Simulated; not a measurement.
Here is an unrelaxed guess for Al6NiPt5.

Space group P4/mmm (No. 123). a = 3.132 Å, b = 3.132 Å, c = 18.790 Å, α = 90.00°, β = 90.00°, γ = 90.00°
```json
{"atom": "Al", "site": "2h", "symmetry": "4mm", "x": "0.5000", "y": "0.5000", "z": "0.7500"}
{"atom": "Al", "site": "2h", "symmetry": "4mm", "x": "0.5000", "y": "0.5000", "z": "0.9167"}
{"atom": "Al", "site": "2h", "symmetry": "4mm", "x": "0.5000", "y": "0.5000", "z": "0.4167"}
{"atom": "Ni", "site": "1a", "symmetry": "4/mmm", "x": "0.0000", "y": "0.0000", "z": "0.0000"}
{"atom": "Pt", "site": "2g", "symmetry": "4mm", "x": "0.0000", "y": "0.0000", "z": "0.6667"}
{"atom": "Pt", "site": "2g", "symmetry": "4mm", "x": "0.0000", "y": "0.0000", "z": "0.8333"}
{"atom": "Pt", "site": "1b", "symmetry": "4/mmm", "x": "0.0000", "y": "0.0000", "z": "0.5000"}
```

These are results of DFT PBE, scalar-relativistic, plane waves, PAW, not measurements. Cutoff 420 eV; k points 6×6×1 on the computed 12-atom cell (Γ-centred); Gaussian smearing, width 0.10 eV; collinear spin from starting moments 0.0 0.0 0.0 0.0 0.0 0.0 2.0 0.0 0.0 0.0 0.0 0.0 μB.

Energies over the elements count from the elements' standard structures at the same level, with no fitted energy shifts.

Question: How far from equilibrium is it?

Answer: The pressure is -9.3 GPa (the mean over three directions, positive in compression), the largest force is 0.73 eV/Å, and the energy is −0.81 eV/atom against the elements. The shortest distance is 2.71 Å.

Question: Is it a good guess?

Answer: A good one: relaxing gains under 0.1 eV/atom (the start's value is from the coarse mesh, so the gain is rough) in 17 ionic steps and ends at −0.87 eV/atom on the finer mesh. The symmetry stays P4/mmm (No. 123). The volume per atom shrinks by 6.7 %, from 15.4 to 14.3 Å³. The shortest distance goes from 2.71 Å (Al–Ni and Al–Pt) to 2.56 Å (Al–Ni). Conventional cell: a = 3.063 Å, c = 18.333 Å. Al on its first site has 8 Pt at 2.66–2.67 Å and 6 Al at 3.06–3.13 Å; Ni has 8 Al at 2.56 Å, 2 Pt at 2.90 Å and 4 Ni at 3.06 Å; around Pt on a site of symmetry 4mm lie 8 Al at 2.66–2.68 Å and 6 Pt at 3.06–3.15 Å; 4 more sites not described.

The last run used a 12×12×2 mesh (in the run's order of axes) for its 12-atom cell and Gaussian smearing of 0.10 eV. Spin–orbit coupling, which can matter for Pt, is left out. Trial moments died out on the coarse mesh, so the last step has no spin; another magnetic start might hold. The relaxation can't lower the symmetry of the start, and the grade says only how near the guess is to its own end. A structure relaxed within its symmetry needn't be a true minimum.

Wall-clock times with 12 atoms in the input, where recorded: PBE single point, 13 s; PBE cell relaxation (2 runs), 75 to 93 s each. They ran on 4 threads of Arm Neoverse V1. Launch command: `dft run input.yaml --threads 4 --pin off --max-ram 8192MiB --backend cpu --events-out ev --progress --plain --runs-dir out`. Each time covers all that its run computed. The hosts were shared, so the times are rough. The program was a development build.
